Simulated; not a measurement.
## Lattice dynamics at Γ of LiGaO2 (ordering on rocksalt)

Perturbation theory with PBEsol on the PBEsol cell, ground state and force constants on an 8×8×8 mesh. Spin-unpolarised throughout. Whether this structure exists isn't addressed.

It is trigonal, R-3m (No. 166); a = 2.913 Å, c = 14.434 Å in the conventional setting, 8.84 Å³ an atom. Li is surrounded by 6 O at 2.14 Å; Ga is surrounded by 6 O at 2.00 Å; O is surrounded by 3 Ga at 2.00 Å and 3 Li at 2.14 Å.

Space group R-3m:H (No. 166). a = 2.913 Å, b = 2.913 Å, c = 14.434 Å, α = 90.00°, β = 90.00°, γ = 120.00°
```
atom  site  symmetry       x       y       z
  Li    3a       -3m  0.0000  0.0000  0.0000
  Ga    3b       -3m  0.6667  0.3333  0.8333
   O    6c        3m  0.3333  0.6667  0.9085
```

Optical modes without the longitudinal term:
```tsv
ω (cm⁻¹)	degeneracy	IR intensity, summed over the level ((D/Å)²/amu)
209	2	4.92
324	2	38.27
336	1	16.97
336	2	0.00
537	1	0.17
567	1	0.00
```

The zone-centre optical frequencies run from 209 to 567 cm⁻¹, none imaginary (the rest of the zone wasn't tested). With the long-range field the highest mode reaches 653 cm⁻¹. Of the real levels 4 are infrared active, the strongest at 324 cm⁻¹.

ε∞: 3.98 along x and y, 3.35 along z. With the ions relaxed, ε⁰ is 18.4 along x and y, 12.5 along z. Born charges, averaged over directions: Li +1.19, Ga +2.92, O -2.06 e.

For comparison, on the r2SCAN cell the mean ε∞ is 3.46 with r2SCAN (ground state on 8×8×8; least gap 4.88 eV), 3.70 with PBE (ground state on 8×8×8; least gap 4.16 eV).

Timing: 8 timed runs behind this took 5.5 s to 4.7 min of wall time each (median 53 s), on 2 threads of Arm Neoverse N1. Of these: PBE band structure (4 atoms), 5.5 s; r2SCAN single point (4 atoms), 13 s; PBEsol relaxation (4 atoms), 34 s; r2SCAN relaxation (4 atoms), 48 s; PBE relaxation (4 atoms), 59 s; PBEsol phonon run, 2.9 min. This isn't a like-for-like benchmark. The hosts were shared, and the program was a development build.
